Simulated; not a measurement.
# Hf2Si: from a guess to a relaxed structure, part 2 of 2

The task: take a trial cell of Hf2Si to zero force and stress.

DFT PBE, scalar-relativistic, plane waves, PAW.

## (4) Relaxation on the finer mesh

The end of the coarse run is made exact in the group found at a tolerance of 0.06 Å and reduced to its primitive cell.

Input file input.yaml:

```yaml
crystal:
  lattice:
    - [0.0, 3.9673603007, 3.9673603007]
    - [3.9673603007, 0.0, 3.9673603007]
    - [3.9673603007, 3.9673603007, 0.0]
  atoms:
    - { symbol: Hf, position: [0.625, 0.625, 0.625] }
    - { symbol: Hf, position: [0.125, 0.625, 0.625] }
    - { symbol: Hf, position: [0.625, 0.625, 0.125] }
    - { symbol: Hf, position: [0.625, 0.125, 0.625] }
    - { symbol: Si, position: [0.0, 0.0, 0.0] }
    - { symbol: Si, position: [0.25, 0.25, 0.25] }
basis:
  ecutwfc: 420
kpoints:
  mp_grid: { grid: [8, 8, 8] }
hamiltonian:
  xc: pbe
scf:
  occupations: { method: gaussian, width: 0.1 }
output:
  forces: true
  stress: true
  eigenvalues: true
  write_density: true
  write_potential: true
  elf: true
  volumetric_format: npy
relax:
  adjacent_minimum: "off"
  f_tol: 0.01
  max_steps: 80
  cell: { stress_tol: 0.05 }
```

Run with:

```console
$ dft run input.yaml --threads 1 --pin off --max-ram 2048MiB --backend cpu --events-out ev --progress --plain --runs-dir out
```

Standard output, shortened:

```text
Warning: RAYON_NUM_THREADS=1 ignored (pool sized by the plan → 1); use --threads N
[...]
Pseudopotentials: kind: paw
Pseudopotential: Hf, paw, valence charge 26, recommended cutoff 420 eV (normal), Hf.paw
Pseudopotential: Si, paw, valence charge 4, recommended cutoff 420 eV (normal), Si.paw
Functional definition: PBE
[...]
Crystal: 6 atoms, lattice volume = 124.892 Å³
Basis set: ecut = 420 eV, 2421 PW (Γ), exchange–correlation on 80×80×80 points (8 copies of the dense FFT grid, shifted against one another)
Bands: 68, of which v1, the nominal top of the filled ones, is band 56 counted from 1 (55 counted from 0)
Symmetry: 48 space group operations
Space group: Fd-3m (ITA 227), of the structure as read, at distance tolerance 5.0e-5 Å
k-points: 29 of 512
[...]
SCF iter   1: F=—  HF=-64153.818943 eV  |F-HF|=—  |Δ(HF+E_count)|=         —  Δρ=4.07e-3  dr2=4.36e-2  ethr=1.77e-3  ⟨swp⟩=5.7  Hψ=6355  notcnv=0  defer=7
[...]
       -0.000000      -0.002655      -0.000000
       -0.000000      -0.000000      -0.002655
  P = ⅓ Tr σ = -0.0027 GPa (-0.027 kbar)
--- Band table (eV; the first three rows and the last of 29) ---
[...]
--- Relaxed structure (3 steps of the walk, 3 accepted, 1 SCFs on fresh bases) ---
  F+E_penalty+E_count = -64153.80875929 eV   max|allowed force component| = 2.051e-16 eV/Å   (the final SCF, on the basis selected at the relaxed cell)
  cell:  # Å, volume = 125.5815 Å³
    - [4.368883442267897e-35, 3.974647122780197, 3.974647122780197]
    - [3.974647122780197, 7.961518801399359e-35, 3.974647122780197]
    - [3.974647122780197, 3.974647122780197, 2.1396581778760776e-35]
  atoms:
    - { symbol: Hf, position: [0.625, 0.625, 0.625] }
    - { symbol: Hf, position: [0.125, 0.625, 0.625] }
    - { symbol: Hf, position: [0.625, 0.625, 0.125] }
    - { symbol: Hf, position: [0.625, 0.125, 0.625] }
    - { symbol: Si, position: [-3.334264790349264e-35, 1.6539638928430827e-36, 3.1214617926713645e-35] }
    - { symbol: Si, position: [0.24999999999999997, 0.24999999999999997, 0.24999999999999997] }
```

Run time: 68 s. Hardware: 1 thread of Arm Neoverse V2, shared host; peak memory 0.51 GiB.

Relaxation path:

```csv
step,E - E(step 1) (eV/cell),largest force component (eV/Å),pressure (GPa),volume (Å³)
1,0.0000,0.0000,0.46,124.89
2,-0.0001,0.0000,-0.35,126.10
3,-0.0008,0.0000,0.00,125.58
4,-0.0010,0.0000,0.00,125.58
```

Step 1 is the start. Step 4 repeats the geometry before it on a plane-wave basis chosen anew for that cell, so its energy need not be comparable with the rows above.

Lengths and angles in the start's conventional setting:

|  | before | after | change |
| --- | --- | --- | --- |
| a (Å) | 7.935 | 7.949 | +0.2 % |
| b (Å) | 7.935 | 7.949 | +0.2 % |
| c (Å) | 7.935 | 7.949 | +0.2 % |
| volume (Å³/atom) | 20.82 | 20.93 | +0.6 % |
| shortest distance (Å) | 2.805 | 2.810 | +0.2 % |
| space group (0.01 Å) | Fd-3m | Fd-3m | same |

Forces and stress were held to the start's 48 operations: a distortion of lower symmetry was not tested.

The maps below are laid out on this run's own conventional cell (a, b, c = 7.949, 7.949, 7.949 Å).

Density in a lattice plane of the grid's cell (edges 7.95 and 7.95 Å, at 0.125 of the third edge), which holds Hf.

Ten even steps from '0' (0.10 e/Å³) to '9' (27.77 e/Å³):
```
000000001210000000000000
000000016961000000000000
000000016961000000000000
000000001210000000000000
000000000000000000000000
001210000000000000000000
016961000000000000000000
016961000000000000000000
001210000000000000000000
000000000000000000000000
000000000000000000001210
000000000000000000016961
000000000000000000016961
000000000000000000001210
000000000000000000000000
000000000000001210000000
000000000000016961000000
000000000000016961000000
000000000000001210000000
000000000000000000000000
```
Columns run along the first of these edges and rows up along the second, over one cell in 24 and 20 even steps from the bottom left corner. Atoms in the plane (fractional): Hf at (0.12, 0.62), Hf at (0.62, 0.12), Hf at (0.37, 0.87), Hf at (0.87, 0.37).

ELF in the same plane.

Ten even steps from ' ' (0.10) to '@' (0.85):
```
%%@@%%##==..  ==%%@@##==..::::............--++##
##%%##**==....##@@@@@@##::..==++++++==::....::++
==++++++==..::##@@@@@@##....==**##%%##++::....::
........::::..==##%%##==  ..==##%%@@%%##++--....
    ..::::..::..::::..    ..--++##%%%%%%##++--..
  ==##%%##==..::::............--++##%%@@%%##==..
..##@@@@@@##::..==++++++==::....::++##%%##**==..
::##@@@@@@##....==**##%%##++::....::==++++++==..
..==##@@%%==  ..==##%%@@%%##++--............::::
::....::..    ..--++##%%%%%%##++--..    ..::....
..::::............--++##%%@@%%##==..  ==%%@@##==
::..==++++++==::....::++##%%##**==....##@@@@@@##
....==**##%%##++::....::==++++++==..::##@@@@@@##
  ..==##%%@@%%##++--............::::..==##%%##==
  ..--++##%%%%%%##++--..    ..::::..::..::::..  
......--++##%%@@%%##==..  ==##%%##==..::::......
==::....::++##%%##**==....##@@@@@@##::..==++++++
##++::....::==++++++==..::##@@@@@@##....==**##%%
%%##++--............::::..==##@@%%==  ..==##%%@@
%%%%##++--..    ..::....::....::..    ..--++##%%
```
Columns run along the first of these edges and rows up along the second, over one cell in 24 and 20 even steps from the bottom left corner. Atoms in the plane (fractional): Hf at (0.12, 0.62), Hf at (0.62, 0.12), Hf at (0.37, 0.87), Hf at (0.87, 0.37).

Both are smooth fields of the valence electrons: close to the nuclei they are not physical.

Maxima of ELF outside the ion cores: 0.85 in the shell around Si, 1.0 Å from Si; 0.53 between the atoms, 1.7 Å from Hf.

## (5) Variant: scf.algorithm density_mixing

Input file input.yaml:

```yaml
crystal:
  lattice:
    - [0.0, 3.9746471228, 3.9746471228]
    - [3.9746471228, 0.0, 3.9746471228]
    - [3.9746471228, 3.9746471228, 0.0]
  atoms:
    - { symbol: Hf, position: [0.625, 0.625, 0.625] }
    - { symbol: Hf, position: [0.125, 0.625, 0.625] }
    - { symbol: Hf, position: [0.625, 0.625, 0.125] }
    - { symbol: Hf, position: [0.625, 0.125, 0.625] }
    - { symbol: Si, position: [0.0, 0.0, 0.0] }
    - { symbol: Si, position: [0.25, 0.25, 0.25] }
basis:
  ecutwfc: 420
kpoints:
  mp_grid: { grid: [8, 8, 8] }
hamiltonian:
  xc: pbe
scf:
  occupations: { method: gaussian, width: 0.1 }
  algorithm: density_mixing
output:
  forces: true
  eigenvalues: true
  stress: true
```

Run with:

```console
$ dft run input.yaml --threads 1 --pin off --max-ram 2048MiB --backend cpu --events-out ev --progress --plain --runs-dir out
```

Standard output, shortened:

```text
Warning: RAYON_NUM_THREADS=1 ignored (pool sized by the plan → 1); use --threads N
[...]
[... 4 set-up lines as earlier in the session ...]
[...]
Crystal: 6 atoms, lattice volume = 125.582 Å³
Basis set: ecut = 420 eV, 2445 PW (Γ), exchange–correlation on 80×80×80 points (8 copies of the dense FFT grid, shifted against one another)
Bands: 68, of which v1, the nominal top of the filled ones, is band 56 counted from 1 (55 counted from 0)
[... 2 set-up lines as earlier in the session ...]
k-points: 29 of 512
[...]
SCF iter   1: F=—  HF=-64153.820889 eV  |F-HF|=—  |Δ(HF+E_count)|=         —  Δρ=4.20e-3  dr2=4.84e-2  ethr=1.77e-3  ⟨swp⟩=5.7  Hψ=6347  notcnv=0  defer=7
[...]
SCF iter   7: F=-64153.808759 eV  HF=-64153.808759 eV  |F-HF|=1.62e-9  |Δ(HF+E_count)|=   9.62e-8  Δρ=5.83e-6  dr2=3.60e-8  ethr=8.93e-11  ⟨swp⟩=8.6  Hψ=8155  notcnv=0
[...]
SCF converged after 7 iterations
Free energy (F): -64153.808759 eV
[...]
E sigma→0 (E₀):  -64153.791367 eV
Entropy (-TS):   -0.034784 eV (-5.797 meV/atom)
Fermi energy:    16.213375 eV
[...]
--- Forces (eV/Å), atoms counted from 1 ---
  atom   1  Hf     0.00000000    -0.00000000    -0.00000000
  atom   2  Hf     0.00000000    -0.00000000     0.00000000
  atom   3  Hf     0.00000000    -0.00000000    -0.00000000
  atom   4  Hf     0.00000000     0.00000000    -0.00000000
  atom   5  Si    -0.00000000     0.00000000     0.00000000
  atom   6  Si     0.00000000     0.00000000    -0.00000000
[...]
--- Stress (GPa, compression-positive) ---
       -0.002625      -0.000000       0.000000
       -0.000000      -0.002625       0.000000
        0.000000       0.000000      -0.002625
  P = ⅓ Tr σ = -0.0026 GPa (-0.026 kbar)
--- Band table (eV; the first three rows and the last of 29) ---
[...]
```

Wall time 11 s (1 thread of Arm Neoverse V2, shared host); peak memory 0.49 GiB.

```tsv
run	ending	energy change	pressure (GPa)	gap (eV)	force (eV/Å)	cycles	time
step 4	converged	0	0.0	0.00	0.00	-	68 s
variant	converged	0.0 meV/atom	0.0	0.00	0.00	7	11 s
```

The changed solver doesn't alter the result here (within 0.5 meV/atom).

## (6) What came out

What follows sums up all 2 parts. Changes of volume or cell count from the first structure of part 1.

```
                              quantity                                                                      value
symmetry at the end (tolerance 0.05 Å)                                                space group Fd-3m (No. 227)
                     conventional cell  a = 7.949 Å, b = 7.949 Å, c = 7.949 Å, α = 90.00°, β = 90.00°, γ = 90.00°
                                volume                                                              20.93 Å³/atom
              energy over the elements                                                              +0.55 eV/atom
                       gap on the mesh                                                               none (metal)
```

What this shows: The space group Fd-3m (No. 227) is kept, and the volume per atom grows by 15.0 % from the first guess. With a positive formation energy it can't be a ground state. No finished test with a distortion of lower symmetry is shown, so the end may be a saddle point. Spin-orbit coupling is left out for Hf.
